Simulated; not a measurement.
Phonon spectrum of Si$_{2}$NiPt

Theory: DFT PBE, scalar-relativistic, plane waves, PAW. Plane waves to 420 eV; Γ-centred k mesh 12×8×6; Fermi-Dirac smearing of 0.15 eV. No spin polarisation. Phonons by linear response, acoustic sum rule imposed.

Equilibrium structure at this level:
```xyz
8
Lattice="3.5130 0.0000 0.0000 0.0000 5.4019 0.0000 0.0000 0.0000 5.8605" Properties=species:S:1:pos:R:3 pbc="T T T"
Si    0.0000    2.2849    2.4244
Si    1.7565    3.1170    5.3547
Si    0.0000    5.0072    0.4612
Si    1.7565    0.3947    3.3914
Ni    1.7565    1.3406    1.1410
Ni    0.0000    4.0613    4.0712
Pt    1.7565    4.0198    1.8339
Pt    0.0000    1.3821    4.7642
```

The cell was found from a structure generator's guess, not taken from experiment. In a metal, frequencies and elastic constants depend on the k mesh and the smearing, soft modes and shear constants most. Spin–orbit coupling is left out, which matters for heavy elements. The q mesh is coarse, so values between its points are rough.

Force constants from linear response on a 2×1×1 q mesh.

Path: Γ–X–S–Y–Γ–Z–U–R–T–Z | X–U | Y–T | S–R. Only the points of the 2×1×1 mesh were computed; the rest is interpolation, which is rough on so few points. On the mesh no mode is imaginary. Distance along the path (Å⁻¹), then the branches (cm⁻¹, negative for imaginary):
```
0.000  0 0 0 71 106 107 122 127 161 187 196 196 216 234 280 282 293 295 298 301 310 331 390 441
0.224  32 36 57 76 106 107 126 134 161 185 193 197 212 233 276 285 294 300 304 309 311 330 389 436
0.447  61 66 87 88 106 112 136 146 161 182 189 201 205 230 269 289 292 311 313 313 329 338 388 422
0.671  83 87 94 95 106 116 148 153 163 175 188 197 210 225 268 283 293 305 320 322 351 355 390 407
0.894  92 92 97 97 110 110 154 154 168 168 192 192 218 218 274 274 298 298 324 324 361 361 396 396
1.040  91 91 96 96 112 112 153 153 169 169 192 192 218 218 274 274 297 297 325 325 360 360 396 396
1.185  88 88 95 95 116 116 151 151 171 171 193 193 216 216 274 274 295 295 328 328 359 359 396 396
1.330  85 85 93 93 120 120 150 150 174 174 193 193 215 215 274 274 293 293 330 330 358 358 396 396
1.476  84 84 93 93 122 122 149 149 175 175 194 194 214 214 274 274 293 293 331 331 358 358 396 396
1.699  73 87 90 90 116 121 143 153 170 176 193 194 213 216 268 283 295 296 324 330 350 350 390 406
1.923  58 78 82 91 106 113 132 150 167 175 193 194 214 217 266 293 300 302 312 316 329 340 388 421
2.147  47 70 70 87 94 102 119 140 167 177 191 197 217 217 270 280 298 304 305 306 312 339 389 435
2.370  46 61 66 83 88 99 112 134 167 178 190 199 218 218 267 275 290 293 306 308 314 340 389 440
2.515  42 53 68 77 89 104 113 133 166 180 192 200 212 223 268 277 290 293 304 307 314 339 389 440
2.661  30 36 56 70 96 108 116 132 163 184 192 206 207 228 272 282 288 295 300 305 314 336 390 441
2.806  14 16 31 71 102 109 119 129 162 186 192 200 214 232 276 285 289 296 297 303 312 332 390 441
2.952  0 0 0 71 106 107 122 127 161 187 196 196 216 234 280 282 293 295 298 301 310 331 390 441
3.086  18 19 34 71 105 108 121 126 161 186 194 194 217 234 280 282 293 296 298 301 309 330 392 440
3.220  34 38 63 70 101 110 120 124 160 184 190 191 220 232 280 282 294 298 300 301 306 326 399 435
3.354  48 56 66 78 100 112 119 121 161 176 188 189 224 230 281 282 296 298 300 302 307 320 408 428
3.488  60 60 70 70 109 109 119 119 166 166 188 188 227 227 282 282 299 299 299 299 314 314 418 418
3.711  69 69 75 75 107 107 130 130 168 168 188 188 224 224 283 283 298 298 307 307 315 315 415 415
3.935  78 78 87 87 108 108 144 144 172 172 188 188 218 218 280 280 303 303 312 312 332 332 406 406
4.158  84 84 93 93 111 111 150 150 179 179 191 191 213 213 276 276 298 298 322 322 352 352 398 398
4.382  87 87 94 94 112 112 150 150 182 182 194 194 211 211 275 275 296 296 326 326 360 360 396 396
4.527  86 86 94 94 113 113 151 151 181 181 192 192 214 214 275 275 295 295 325 325 361 361 395 395
4.673  84 84 92 92 115 115 152 152 177 177 191 191 218 218 276 276 294 294 324 324 362 362 395 395
4.818  83 83 91 91 117 117 154 154 172 172 191 191 222 222 276 276 293 293 323 323 362 362 395 395
4.964  83 83 91 91 118 118 156 156 170 170 191 191 223 223 276 276 293 293 323 323 362 362 395 395
5.187  81 81 91 91 114 114 154 154 167 167 192 192 222 222 277 277 296 296 320 320 353 353 398 398
5.411  76 76 90 90 106 106 147 147 163 163 194 194 221 221 279 279 301 301 312 312 332 332 407 407
5.634  70 70 86 86 105 105 131 131 160 160 196 196 221 221 279 279 299 299 304 304 316 316 416 416
5.858  66 66 84 84 112 112 117 117 159 159 196 196 220 220 277 277 294 294 303 303 314 314 420 420
6.003  65 65 82 82 111 111 117 117 160 160 195 195 222 222 277 277 295 295 302 302 314 314 420 420
6.149  63 63 77 77 110 110 118 118 162 162 193 193 224 224 279 279 296 296 301 301 314 314 419 419
6.294  60 60 72 72 109 109 119 119 165 165 190 190 226 226 281 281 298 298 299 299 314 314 419 419
6.439  60 60 70 70 109 109 119 119 166 166 188 188 227 227 282 282 299 299 299 299 314 314 418 418
6.506  92 92 97 97 110 110 153 153 168 168 192 192 218 218 274 274 297 297 324 324 361 361 396 396
6.640  90 90 97 97 111 111 152 152 173 173 192 192 216 216 274 274 297 297 325 325 361 361 396 396
6.774  88 88 95 95 111 111 150 150 179 179 193 193 214 214 275 275 296 296 325 325 360 360 396 396
6.909  87 87 94 94 112 112 150 150 182 182 194 194 211 211 275 275 296 296 326 326 360 360 396 396
6.976  46 61 66 83 88 99 112 134 167 178 190 199 218 218 267 275 290 293 306 308 314 340 389 440
7.109  48 64 67 86 91 99 112 132 166 175 192 199 218 218 268 276 288 295 306 307 313 337 393 439
7.244  54 69 70 90 100 101 111 128 162 169 194 199 219 219 270 280 284 298 306 307 309 329 401 435
7.378  61 69 77 89 107 109 113 123 159 164 195 198 220 220 273 281 286 300 302 305 309 320 411 428
7.511  66 66 84 84 112 112 117 117 159 159 196 196 220 220 277 277 294 294 303 303 314 314 420 420
7.579  84 84 92 92 121 121 149 149 175 175 194 194 214 214 274 274 293 293 330 330 358 358 396 396
7.713  84 84 92 92 120 120 151 151 174 174 192 192 217 217 275 275 292 292 328 328 360 360 396 396
7.847  84 84 91 91 119 119 154 154 172 172 191 191 220 220 276 276 293 293 325 325 361 361 395 395
7.981  83 83 91 91 118 118 155 155 170 170 191 191 223 223 276 276 293 293 323 323 362 362 395 395
```

Time and hardware: the PBE phonon run behind this needed 15 min (wall time) on 4 threads of Intel Xeon at 2.7 GHz, with a peak memory of 3.1 GiB. Command: `dft run input.yaml --threads 4 --pin off --max-ram 8192MiB --backend cpu --events-out ev --progress --plain --runs-dir out`. The host was shared, and the program was a development build.
